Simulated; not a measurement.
Level of theory: DFT PBE, scalar-relativistic, plane waves, PAW. All cells share a 420 eV cutoff and Γ-centred k meshes spaced about 0.3 Å⁻¹ or finer (0.25 for metals, 2π included). No spin polarisation.

Relaxed structures of Na2Li2ZrP2, with energies over the first row. Coordination counts Li, Na or Zr atoms around P (for each partner element, those within 1.25 times its shortest distance or 1.15 times the sum of covalent radii, where it is the nearest in units of that sum or under 1.3; a plus sign parts groups by distance over the sum of covalent radii).

| # | form | sites | V (Å³/atom) | coordination | ΔE (meV/atom) |
| --- | --- | --- | --- | --- | --- |
| 1 | I4/mmm | Na 4e; Li 4d; Zr 2b; P 4c | 20.2 | P 2+6 | 0 |
| 2 | I4/mmm | Na 4d; Li 4e; Zr 2a; P 4c | 22.2 | P 2+6 | 17 |

A further structure, relaxed alike:

Space group R-3m:H (No. 166). a = 3.930 Å, b = 3.930 Å, c = 32.456 Å, α = 90.00°, β = 90.00°, γ = 120.00°
| atom | site | symmetry | x | y | z |
| --- | --- | --- | --- | --- | --- |
| Na | 6c | 3m | 0.3333 | 0.6667 | 0.7889 |
| Li | 6c | 3m | 0.6667 | 0.3333 | 0.9365 |
| Zr | 3a | -3m | 0.0000 | 0.0000 | 0.0000 |
| P | 6c | 3m | 0.0000 | 0.0000 | 0.7142 |

Task: Place it among the others.

Result: It is the lowest, 289 meV/atom below row 1, with space group R-3m (No. 166) and 20.7 Å³/atom. Counting Li, Na or Zr atoms around P, this cell has P 6+3 and row 1 has P 2+6. Na has 3 Li at 2.96 Å and 3 P at 3.32 Å; Li is surrounded by 3 P at 2.33 Å, 3 Na at 2.96 Å and 3 Zr at 3.06 Å; Zr has 6 P at 2.74 Å and 6 Li at 3.06 Å; around P lie 3 Li at 2.33 Å, 3 Zr at 2.74 Å and 3 Na at 3.32 Å.

The k mesh leaves some 4 meV/atom of noise in the energy of each metallic cell. A magnetic state wasn't ruled out in cells without spin, among them I4/mmm at 20.2 Å³/atom. Trial moments fell under 0.15 μB along the way in R-3m and I4/mmm; another start might hold them. With atoms moved at random, the further cell came back. Row 1 and row 2 had no clear such test and can be saddle points. Some types were kept out of the candidates beforehand, so the set may lack a known form.

Wall times with 7 atoms in the input, where recorded: PBE single point (3 runs), 13 to 41 s each; PBE cell relaxation (3 runs), 54 s to 4 min each. They ran on one thread of Intel Xeon Platinum 8375C (Ice Lake). Launch command: `dft run input.yaml --threads 1 --pin off --max-ram 2560MiB --backend cpu --events-out ev --progress --plain --runs-dir out`. Each time covers all that its run computed. The hosts were shared with other jobs. The program was a development build.
